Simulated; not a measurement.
# Phonon-limited resistivity of Rh-Re-Rh stack of (111) layers

The plan: relax Rh-Re-Rh stack of (111) layers, check its phonons, and, if the lattice is stable, compute its Eliashberg function and ρ(T).

Program: an electronic-structure code. Level of theory: DFT PBE, scalar-relativistic, plane waves, PAW; PAW set soft_1. Results are calculated unless marked as measured.

## (1) The starting structure

The cell holds 3 atoms: 2 Rh and 1 Re. Its edges and angles: a = 2.750 Å, b = 2.750 Å, c = 15.490 Å, α = 90.0°, β = 90.0°, γ = 120.0°. Vacuum lies along c.

## (2) Rough relaxation

Large forces or a large pressure at the start call for a first relaxation with loose thresholds.

The input, input.yaml:

```yaml
crystal:
  lattice:
    - [2.74983, 0.0, 0.0]
    - [-1.37491, 2.38142, 0.0]
    - [0.0, 0.0, 15.49045]
  atoms:
    - { symbol: Rh, position: [0.0, 0.0, 0.35505756] }
    - { symbol: Re, position: [0.33333333, 0.66666667, 0.5] }
    - { symbol: Rh, position: [0.66666667, 0.33333333, 0.64494244] }
  periodic: [true, true, false]
kpoints:
  mp_grid: { grid: [9, 9, 1] }
hamiltonian:
  xc: pbe
  pseudopotentials: { kind: paw, paw: { folder: soft_1 } }
scf:
  occupations: { method: gaussian, width: 0.1 }
output:
  forces: true
  stress: true
  eigenvalues: true
relax:
  adjacent_minimum: "off"
  f_tol: 0.05
  max_steps: 80
  cell: { stress_2d_tol: 0.02 }
```

Command:

```sh
$ dft run input.yaml --threads 4 --pin off --max-ram 12288MiB --backend cpu --events-out ev --progress --plain --runs-dir out
```

Numbers of over 12 decimals in the logs are rounded to 6 here.

The log of the run:

```text
Warning: crystal.periodic: the lattice vector that does not repeat stood 0.000° off the slab's normal, 15.490 Å along it as the deck builds it. The run solves the slab on a vector along the normal, 32.781 Å long, with every atom where it was (on the deck's vector they left 11.00 Å outside them, and the widest stretch free of ions among them is 2.25 Å). A fractional position that the run reports is one of the run's ce [...]
The last accepted step is kept in <dir> (removed where the run ends without a failure and the disk answers)
crystal.periodic: the lattice vector that does not repeat stood 0.000° off the slab's normal, 15.490 Å along it as the deck builds it. The run solves the slab on a vector along the normal, 32.781 Å long, with every atom where it was (on the deck's vector they left 11.00 Å outside them, and the widest stretch free of ions among them is 2.25 Å). A fractional position that the run reports is one of the run's cell, which [...]
Engine: dft, aarch64-unknown-linux-gnu
Pseudopotentials: kind: paw
Pseudopotential: Rh, paw, valence charge 17, recommended cutoff 420 eV (normal), soft_1/Rh.paw
Pseudopotential: Re, paw, valence charge 15, recommended cutoff 420 eV (normal), soft_1/Re.paw
Functional definition: PBE
  parameter kappa = 0.804
  parameter beta = 0.066725
  exchange = pbe_x(kappa = kappa, mu = beta*pi^2/3)
  correlation = pbe_c(beta = beta)
Crystal: 3 atoms, lattice volume = 214.666 Å³
Basis set: ecut = 420 eV, 4195 PW (Γ), exchange–correlation on 40×40×450 points (8 copies of the dense FFT grid, shifted against one another)
Bands: 30, of which v1, the nominal top of the filled ones, is band 25 counted from 1 (24 counted from 0)
Symmetry: 12 space group operations
Space group: P-3m1 (ITA 164), of the structure as read, at distance tolerance 6.0e-5 Å
k-points: 12 of 81
Non-local potential: Rh, projectors of the file, l = 0: 3, l = 1: 2, l = 2: 2, l = 3: 1
Non-local potential: Re, projectors of the file, l = 0: 3, l = 1: 2, l = 2: 2, l = 3: 1
PAW form: soft (Blöchl's): semilocal exchange-correlation on the pseudo side does not see the compensation charge
PAW one-centre angular grid: Rh, 590 points (default); XC on 64 Gauss nodes
PAW one-centre angular grid: Re, 590 points (default); XC on 64 Gauss nodes
Initial density: superposition of atomic densities (neutral atoms: chi_scale 0, normalization atom)
Initial wavefunctions: pseudopotential atomic-orbital guess
Functional: x = pbe(κ = 0.804, μ = 0.219515), c = pbe(β = 0.066725)
SCF iter   1: F=—  HF=-23675.812835 eV  |F-HF|=—  |Δ(HF+E_count)|=         —  Δρ=5.59e-2  dr2=2.15e1  ethr=3.10e-3  ⟨swp⟩=14.7  Hψ=2809  notcnv=0
preconditioner: auto → LDOS  [metal: Δε(μ)=0.094 eV  Ē_g=5.174 eV  σ=0.100 eV  W_gap=0.42  n_scr=22 (ndim 8)  ℏωp=12.7 eV  f_vac=0.735  D(μ)=3.66/eV (n_scr^D=18)  β→1.0]
SCF iter   2: F=—  HF=-23675.805046 eV  |F-HF|=—  |Δ(HF+E_count)|=   7.79e-3  Δρ=5.05e-2  dr2=1.21e1  ethr=3.10e-3  ⟨swp⟩=4.6  Hψ=1114  notcnv=0  defer=10
SCF iter   3: F=—  HF=-23673.983032 eV  |F-HF|=—  |Δ(HF+E_count)|=    1.82e0  Δρ=8.09e-3  dr2=1.68e-1  ethr=3.10e-3  ⟨swp⟩=3.7  Hψ=1026  notcnv=0  defer=6
SCF iter   4: F=—  HF=-23673.973785 eV  |F-HF|=—  |Δ(HF+E_count)|=   9.25e-3  Δρ=4.76e-3  dr2=6.71e-2  ethr=3.43e-4  ⟨swp⟩=3.3  Hψ=959  notcnv=0  defer=6
SCF iter   5: F=—  HF=-23673.963303 eV  |F-HF|=—  |Δ(HF+E_count)|=   1.05e-2  Δρ=1.23e-3  dr2=1.99e-3  ethr=1.37e-4  ⟨swp⟩=3.4  Hψ=804  notcnv=0  defer=6
SCF iter   6: F=—  HF=-23673.964120 eV  |F-HF|=—  |Δ(HF+E_count)|=   8.16e-4  Δρ=5.07e-4  dr2=7.35e-4  ethr=4.06e-6  ⟨swp⟩=3.8  Hψ=844  notcnv=0  defer=6
SCF iter   7: F=—  HF=-23673.964241 eV  |F-HF|=—  |Δ(HF+E_count)|=   1.22e-4  Δρ=1.77e-4  dr2=8.55e-5  ethr=1.50e-6  ⟨swp⟩=2.2  Hψ=516  notcnv=0  defer=6
SCF iter   8: F=—  HF=-23673.964247 eV  |F-HF|=—  |Δ(HF+E_count)|=   6.30e-6  Δρ=3.34e-5  dr2=9.06e-7  ethr=1.74e-7  ⟨swp⟩=3.0  Hψ=708  notcnv=0  defer=6
SCF iter   9: F=—  HF=-23673.964252 eV  |F-HF|=—  |Δ(HF+E_count)|=   4.28e-6  Δρ=1.24e-5  dr2=3.14e-7  ethr=2.04e-10  ⟨swp⟩=18.6  Hψ=2781  notcnv=0
iter 10 did not close the SCF: its close was put off until two iterations running show no level that it waits for move by more than its bar (scf_convergence_deferred on its scf_iter line)
SCF iter  10: F=-23673.964252 eV  HF=-23673.964252 eV  |F-HF|=7.14e-8  |Δ(HF+E_count)|=   1.91e-7  Δρ=2.71e-6  dr2=5.29e-9  ethr=2.04e-10  ⟨swp⟩=5.6  Hψ=1850  notcnv=0
SCF iter  11: F=-23673.964252 eV  HF=-23673.964252 eV  |F-HF|=2.09e-8  |Δ(HF+E_count)|=   5.15e-8  Δρ=7.48e-7  dr2=4.82e-10  ethr=1.08e-11  ⟨swp⟩=4.0  Hψ=1539  notcnv=0
SCF 1 converged in 11 iterations: F = -23673.964252 eV  dr2 = 4.82e-10
  greatest PAW one-centre occupation: 1.000 electrons in one spin orbital (limit 2), on the Rh atom at site 2 (counted from 0), in its partial waves of l = 0
relax step   1: F+E_penalty+E_count = -23673.96425200 eV  Δ(F+E_penalty+E_count) = +0.000e0 eV  max|allowed force component| = 1.482e0 eV/Å  Δτ_max = 0.0000 Å  P = -8.194 N/m  Ω = 214.666 Å³  fix = [c, alpha, beta]  reactions: c -0.000 N/m  (11 SCF iters, dr2 threshold 1.00e-7 eV, accepted)
Crystal: 3 atoms, lattice volume = 209.740 Å³
Basis set: ecut = 420 eV, 4123 PW (Γ), exchange–correlation on 40×40×450 points (8 copies of the dense FFT grid, shifted against one another)
Initial density: handed on by an earlier stage of this run
Initial wavefunctions: those handed on with the density
SCF iter   1: F=—  HF=-23674.290519 eV  |F-HF|=—  |Δ(HF+E_count)|=         —  Δρ=1.96e-2  dr2=2.52e0  ethr=3.10e-3  ⟨swp⟩=11.9  Hψ=2093  notcnv=0
preconditioner: auto → LDOS  [insulator: Δε(μ)=0.190 eV  Ē_g=5.565 eV  σ=0.100 eV  W_gap=0.70  n_scr=22 (ndim 8)  ℏωp=12.8 eV  f_vac=0.756  D(μ)=3.37/eV (n_scr^D=16)  ε∞_Penn≈6.3  β→1.0]
SCF iter   2: F=—  HF=-23674.163943 eV  |F-HF|=—  |Δ(HF+E_count)|=   1.27e-1  Δρ=8.58e-3  dr2=1.21e-1  ethr=3.10e-3  ⟨swp⟩=3.1  Hψ=673  notcnv=0  defer=7
SCF iter   3: F=—  HF=-23674.137578 eV  |F-HF|=—  |Δ(HF+E_count)|=   2.64e-2  Δρ=5.47e-3  dr2=1.65e-1  ethr=2.47e-4  ⟨swp⟩=4.2  Hψ=951  notcnv=0  defer=7
SCF iter   4: F=—  HF=-23674.122888 eV  |F-HF|=—  |Δ(HF+E_count)|=   1.47e-2  Δρ=1.08e-3  dr2=2.54e-3  ethr=2.47e-4  ⟨swp⟩=2.9  Hψ=632  notcnv=0  defer=7
SCF iter   5: F=—  HF=-23674.122533 eV  |F-HF|=—  |Δ(HF+E_count)|=   3.54e-4  Δρ=2.48e-4  dr2=3.47e-4  ethr=5.19e-6  ⟨swp⟩=4.2  Hψ=949  notcnv=0  defer=5
SCF iter   6: F=—  HF=-23674.122567 eV  |F-HF|=—  |Δ(HF+E_count)|=   3.35e-5  Δρ=1.45e-4  dr2=4.85e-5  ethr=7.09e-7  ⟨swp⟩=3.0  Hψ=713  notcnv=0  defer=5
[...]
Crystal: 3 atoms, lattice volume = 209.492 Å³
iter 1 solved again at ethr=1.29e-3 eV; its pass at ethr=3.10e-3 eV (dr2=6.32e-1 eV) is discarded
SCF iter   1: F=—  HF=-23674.233853 eV  |F-HF|=—  |Δ(HF+E_count)|=         —  Δρ=9.36e-3  dr2=5.72e-1  ethr=1.29e-3  ⟨swp⟩=2.0  Hψ=2345  notcnv=0
preconditioner: auto → LDOS  [insulator: Δε(μ)=0.293 eV  Ē_g=5.435 eV  σ=0.100 eV  W_gap=0.70  n_scr=22 (ndim 8)  ℏωp=12.8 eV  f_vac=0.747  D(μ)=2.81/eV (n_scr^D=16)  ε∞_Penn≈6.6  β→1.0]
SCF iter   2: F=—  HF=-23674.199634 eV  |F-HF|=—  |Δ(HF+E_count)|=   3.42e-2  Δρ=4.06e-3  dr2=2.91e-2  ethr=1.17e-3  ⟨swp⟩=2.3  Hψ=480  notcnv=0
SCF iter   3: F=—  HF=-23674.196810 eV  |F-HF|=—  |Δ(HF+E_count)|=   2.82e-3  Δρ=1.27e-3  dr2=7.02e-3  ethr=5.93e-5  ⟨swp⟩=2.9  Hψ=746  notcnv=0  defer=4
SCF iter   4: F=—  HF=-23674.196543 eV  |F-HF|=—  |Δ(HF+E_count)|=   2.67e-4  Δρ=2.96e-4  dr2=6.47e-4  ethr=1.43e-5  ⟨swp⟩=3.3  Hψ=644  notcnv=0  defer=4
SCF iter   5: F=—  HF=-23674.196521 eV  |F-HF|=—  |Δ(HF+E_count)|=   2.24e-5  Δρ=9.58e-5  dr2=2.30e-5  ethr=1.32e-6  ⟨swp⟩=3.9  Hψ=769  notcnv=0  defer=4
SCF iter   6: F=—  HF=-23674.196503 eV  |F-HF|=—  |Δ(HF+E_count)|=   1.76e-5  Δρ=3.01e-5  dr2=8.19e-6  ethr=4.69e-8  ⟨swp⟩=3.9  Hψ=861  notcnv=0  defer=4
SCF iter   7: F=-23674.196505 eV  HF=-23674.196505 eV  |F-HF|=6.56e-7  |Δ(HF+E_count)|=   1.53e-6  Δρ=1.39e-5  dr2=2.55e-7  ethr=6.12e-10  ⟨swp⟩=15.4  Hψ=2844  notcnv=0
SCF 3 converged in 7 iterations: F = -23674.196505 eV  dr2 = 2.55e-7
relax step   3: F+E_penalty+E_count = -23674.19650533 eV  Δ(F+E_penalty+E_count) = -7.397e-2 eV  max|allowed force component| = 3.150e-1 eV/Å  Δτ_max = 0.0945 Å  P = +0.537 N/m  Ω = 209.492 Å³  energy of the carried Pulay correction = +5.969e-4 eV  fix = [c, alpha, beta]  reactions: c +0.000 N/m  (7 SCF iters, dr2 threshold 3.00e-7 eV, accepted)
[...]
relax step   4: F+E_penalty+E_count = -23674.20479186 eV  Δ(F+E_penalty+E_count) = -8.287e-3 eV  max|allowed force component| = 5.414e-3 eV/Å  Δτ_max = 0.0238 Å  P = +0.299 N/m  Ω = 210.294 Å³  energy of the carried Pulay correction = +5.035e-4 eV  fix = [c, alpha, beta]  reactions: c +0.000 N/m  (7 SCF iters, dr2 threshold 3.00e-7 eV, accepted)
[...]
relax step   5: F+E_penalty+E_count = -23674.20483254 eV  Δ(F+E_penalty+E_count) = -4.068e-5 eV  max|allowed force component| = 1.890e-3 eV/Å  Δτ_max = 0.0009 Å  P = -0.067 N/m  Ω = 210.620 Å³  energy of the carried Pulay correction = +4.656e-4 eV  fix = [c, alpha, beta]  reactions: c -0.000 N/m  (5 SCF iters, dr2 threshold 1.07e-7 eV, accepted)
[...]
relax step   6: F+E_penalty+E_count = -23674.20484251 eV  Δ(F+E_penalty+E_count) = -9.969e-6 eV  max|allowed force component| = 4.415e-5 eV/Å  Δτ_max = 0.0000 Å  P = +0.000 N/m  Ω = 210.565 Å³  energy of the carried Pulay correction = +4.720e-4 eV  fix = [c, alpha, beta]  reactions: c +0.000 N/m  (5 SCF iters, dr2 threshold 5.36e-9 eV, accepted)
Initial wavefunctions: pseudopotential atomic-orbital guess (no wavefunctions were taken with the density)
iter 1 solved again at ethr=3.80e-7 eV; its pass at ethr=3.10e-3 eV (dr2=1.86e-4 eV) is discarded
SCF iter   1: F=—  HF=-23674.204312 eV  |F-HF|=—  |Δ(HF+E_count)|=         —  Δρ=2.63e-5  dr2=2.66e-7  ethr=3.80e-7  ⟨swp⟩=6.4  Hψ=4374  notcnv=0
SCF iter   2: F=—  HF=-23674.204284 eV  |F-HF|=—  |Δ(HF+E_count)|=   2.77e-5  Δρ=9.24e-6  dr2=1.48e-7  ethr=5.43e-10  ⟨swp⟩=5.5  Hψ=1249  notcnv=0
SCF iter   3: F=—  HF=-23674.204285 eV  |F-HF|=—  |Δ(HF+E_count)|=   7.04e-7  Δρ=3.08e-6  dr2=1.79e-8  ethr=3.01e-10  ⟨swp⟩=3.1  Hψ=818  notcnv=0
SCF iter   4: F=—  HF=-23674.204285 eV  |F-HF|=—  |Δ(HF+E_count)|=   7.33e-9  Δρ=5.22e-7  dr2=6.77e-10  ethr=3.65e-11  ⟨swp⟩=3.4  Hψ=828  notcnv=0
SCF iter   5: F=—  HF=-23674.204285 eV  |F-HF|=—  |Δ(HF+E_count)|=  9.39e-10  Δρ=1.63e-7  dr2=2.11e-10  ethr=1.38e-12  ⟨swp⟩=4.0  Hψ=931  notcnv=0
SCF iter   6: F=—  HF=-23674.204285 eV  |F-HF|=—  |Δ(HF+E_count)|=  7.79e-10  Δρ=1.13e-7  dr2=1.57e-11  ethr=1.00e-12  ⟨swp⟩=1.9  Hψ=523  notcnv=0
SCF iter   7: F=—  HF=-23674.204285 eV  |F-HF|=—  |Δ(HF+E_count)|=  6.18e-11  Δρ=4.60e-8  dr2=4.05e-12  ethr=1.00e-12  ⟨swp⟩=16.2  Hψ=2982  notcnv=0
SCF iter   8: F=-23674.204285 eV  HF=-23674.204285 eV  |F-HF|=4.37e-11  |Δ(HF+E_count)|=  5.46e-11  Δρ=7.80e-9  dr2=4.13e-13  ethr=1.00e-12  ⟨swp⟩=8.2  Hψ=2013  notcnv=0
SCF 7 converged in 8 iterations: F = -23674.204285 eV  dr2 = 4.13e-13
relax step   7: F+E_penalty+E_count = -23674.20428495 eV  Δ(F+E_penalty+E_count) = +5.576e-4 eV  max|allowed force component| = 2.815e-4 eV/Å  Δτ_max = 0.0000 Å  P = +0.010 N/m  Ω = 210.565 Å³  fix = [c, alpha, beta]  reactions: c +0.000 N/m  stress off target by 9.57e-3 N/m on what of the cell is left free  SCF on the basis re-selected at this cell (its energy is not comparable with the rows above)  (8 SCF iters)
basis re-selected at this cell: Δ(F+E_penalty+E_count) = +5.576e-4 eV, ΔP = +0.010 N/m vs the last step (what re-selecting the basis moved, of the pressure what is left beyond the Pulay correction that the steps carried, after the strain that the cell walked since its last selection, with what the two solves' SCF thresholds leave and, on support functions, any second-order correction that the steps lacked; it is no m [...]
SCF converged after 8 iterations
Free energy (F): -23674.204285 eV
Harris-Foulkes:  -23674.204285 eV  (|F-HF|=4.37e-11)
Internal energy: -23674.190157 eV  (E = F + TS)
E sigma→0 (E₀):  -23674.197221 eV
Entropy (-TS):   -0.014128 eV (-4.709 meV/atom)
Fermi energy:    -4.280677 eV
--- Per-component energies (eV) ---
  E_band       = -1581.156242
  E_kinetic    = 1597.110400
  E_local      = -210476.316775  (includes V_loc(G=0)·N_el)
  E_nonlocal   = 679.080895
  E_hartree    = 104072.389626
  E_xc         = -758.604592
  E_vxc        = -794.340999  (∫ρ·V_xc dr)
  E_paw        = -15912.452465  (= ΣΔE_a)
  E_vpaw       = -731.469059  (= ΣTr[D̂ρ^β])
  E_aug_tail   = 0.000199  (compensation charges beyond the density's cutoff)
  E_ewald      = 97124.602555
  E_smearing   = -0.014128  (= −TS)
  E_closure    = 0.000000  (closes the sum)
  Σ components = -23674.204285   (vs F -23674.204285, Δ=0.00e0)
--- Forces (eV/Å), atoms counted from 1 ---
  atom   1  Rh    -0.00000000    -0.00000000    -0.00028151
  atom   2  Re    -0.00000000     0.00000000     0.00000000
  atom   3  Rh    -0.00000000     0.00000000     0.00028151
  max |Σ_I F_I| component: 9.25e-18 eV/Å
--- 2D stress c σ (N/m, compression-positive) ---
        0.009566       0.000000      -0.000000
        0.000000       0.009566       0.000000
       -0.000000       0.000000       0.000000
  P = ½ c Tr σ = 0.0096 N/m
--- Band table (eV; the first three rows and the last of 12) ---
  k-point 0: bands = [... 21 lower, -6.8274, -6.8274, -5.1286, -5.1286, -4.9878, -4.6695, -4.6695, -3.6419, ... 1 higher]
  k-point 1: bands = [... 21 lower, -6.6615, -6.5232, -6.1395, -5.3265, -5.1979, -4.5132, -4.2113, -3.6092, ... 1 higher]
  k-point 2: bands = [... 21 lower, -6.3489, -5.9487, -5.6934, -5.5206, -5.4634, -4.0611, -3.8865, -2.3856, ... 1 higher]
  k-point 11: bands = [... 21 lower, -6.9425, -4.8384, -4.8384, -3.9567, -3.9567, -2.3543, 2.0477, 3.1164, ... 1 higher]
--- Relaxed structure (6 steps of the walk, 6 accepted, 1 SCFs on fresh bases) ---
  F+E_penalty+E_count = -23674.20428495 eV   max|allowed force component| = 2.815e-4 eV/Å   (the final SCF, on the basis selected at the relaxed cell)
  cell:  # Å, volume = 210.5650 Å³
    - [2.723437, -2.8590462272341887e-6, 0]
    - [-1.361716, 2.358567, 0]
    - [0, 0, 32.780894478792]
  atoms:
    - { symbol: Rh, position: [3.3871438321326246e-18, 0, 0.171620] }
    - { symbol: Re, position: [0.333333, 0.666667, 0.236273] }
    - { symbol: Rh, position: [0.666667, 0.333333, 0.300926] }
```

The job ended after 13 s (4 threads of Arm Neoverse V1, shared host; peak memory 0.55 GiB; 45 s of CPU time).

Relaxation path:

```csv
step,energy less that of the first step (eV),largest force component (eV/Å),volume (Å³)
1,0.0000,1.4819,214.67
2,-0.1583,1.1938,209.74
3,-0.2323,0.3150,209.49
4,-0.2405,0.0054,210.29
5,-0.2406,0.0019,210.62
6,-0.2406,0.0000,210.56
7*,-0.2400,0.0003,210.56
```

Relaxation steps marked * repeat the geometry before them on a plane-wave basis chosen anew for their cell, so energy and pressure can jump there.

The run keeps the 12 symmetry operations that it works with, so distortions that break them were not tested.

```csv
cell as run,before,after,change
a (Å),2.750,2.723,-1.0 %
b (Å),2.750,2.723,-1.0 %
```

The atoms that moved most (Å, along periodic axes as changes of fractional coordinates times the final cell, across vacuum about the mean position):

```csv
atom,dx,dy,dz,length
Rh3,0.000,0.000,-0.126,0.126
Rh1,0.000,0.000,0.126,0.126
```

Final coordinates:

```xyz
3
Lattice="2.7234 0.0000 0.0000 -1.3617 2.3586 0.0000 0.0000 0.0000 32.7809" Properties=species:S:1:pos:R:3
Rh    0.0000    0.0000    5.6258
Re    0.0000    1.5724    7.7452
Rh    1.3617    0.7862    9.8646
```

This step gave:

* metallic on mesh: yes
* gap on the k-mesh: 0 eV

The relaxation ends with a largest force component of 2.8e-4 eV/Å.

## (3) Relaxation

Lattice constant and positions set the bands and the force constants, so the cell is relaxed first.

input.yaml, the sections that differ from step 2:

```yaml
crystal:
  lattice:
    - [2.7234374539, -2.859e-06, 0.0]
    - [-1.3617162509, 2.3585674502, 0.0]
    - [0.0, 0.0, 32.7808944788]
  atoms:
    - { symbol: Rh, position: [0.0, 0.0, 0.171619534] }
    - { symbol: Re, position: [0.3333333333, 0.6666666667, 0.2362725338] }
    - { symbol: Rh, position: [0.6666666667, 0.3333333333, 0.3009255337] }
  periodic: [true, true, false]
kpoints:
  mp_grid: { grid: [12, 12, 1] }
relax:
  adjacent_minimum: "off"
  f_tol: 0.005
  max_steps: 80
  cell: { stress_2d_tol: 0.02 }
# hamiltonian, scf, output: as in step 2
```

The log of the run:

```text
[the first part of the log is left out]
  E_vxc        = -794.374005  (∫ρ·V_xc dr)
  E_paw        = -15912.391090  (= ΣΔE_a)
  E_vpaw       = -731.371226  (= ΣTr[D̂ρ^β])
  E_aug_tail   = 0.000205  (compensation charges beyond the density's cutoff)
  E_ewald      = 97406.499827
  E_smearing   = -0.011743  (= −TS)
  E_closure    = -0.000000  (closes the sum)
  Σ components = -23674.211073   (vs F -23674.211073, Δ=0.00e0)
--- Forces (eV/Å), atoms counted from 1 ---
  atom   1  Rh    -0.00000000     0.00000000     0.00222300
[...]
0.000000      -0.000000      -0.000000
  P = ½ c Tr σ = -0.0079 N/m
--- Band table (eV; the first three rows and the last of 19) ---
[...]
--- Relaxed structure (3 steps of the walk, 2 accepted, 1 SCFs on fresh bases) ---
[...]
cell:  # Å, volume = 209.6130 Å³
    - [2.717274, -2.8525774206814044e-6, 0]
    - [-1.358634, 2.353229, 0]
    - [0, 0, 32.7808944788]
  atoms:
    - { symbol: Rh, position: [0, 1.5962490745266034e-19, 0.171261] }
    - { symbol: Re, position: [0.333333, 0.666667, 0.236273] }
    - { symbol: Rh, position: [0.666667, 0.333333, 0.301284] }
```

The job ended after 11 s (4 threads; peak memory 0.57 GiB).

Step by step:

```csv
step,energy less that of the first step (eV),largest force component (eV/Å),volume (Å³)
1,0.0000,0.1288,210.56
2,-0.0001,0.1509,208.89
3,-0.0023,0.0023,209.61
4,-0.0021,0.0022,209.61
```

The log counts 1 steps on a newly chosen plane-wave basis, not all of them marked here; energy and pressure can jump at such steps. Relaxation step 2 was tried and not accepted.

```csv
cell as run,before,after,change
a (Å),2.723,2.717,-0.2 %
b (Å),2.723,2.717,-0.2 %
```

The atoms that moved most (Å, along periodic axes as changes of fractional coordinates times the final cell, across vacuum about the mean position):

```csv
atom,dx,dy,dz,length
Rh1,0.000,0.000,-0.012,0.012
Rh3,0.000,0.000,0.012,0.012
```

Final coordinates:

```xyz
3
Lattice="2.7173 0.0000 0.0000 -1.3586 2.3532 0.0000 0.0000 0.0000 32.7809" Properties=species:S:1:pos:R:3
Rh    0.0000    0.0000    5.6141
Re    0.0000    1.5688    7.7452
Rh    1.3586    0.7844    9.8764
```

The relaxation ends with a largest force component of 0.0022 eV/Å.

(Part 1 of 4 ends here.)

[Logs are printed without paths, hosts, clocks, repeated set-up lines and the standing remarks that a program may print on its own settings, such as how far it seeks lower states.]

[Hosts, paths, dates, database ids (printed as entryN), source tags and the programs' standing remarks are cut or masked in the printed files.]
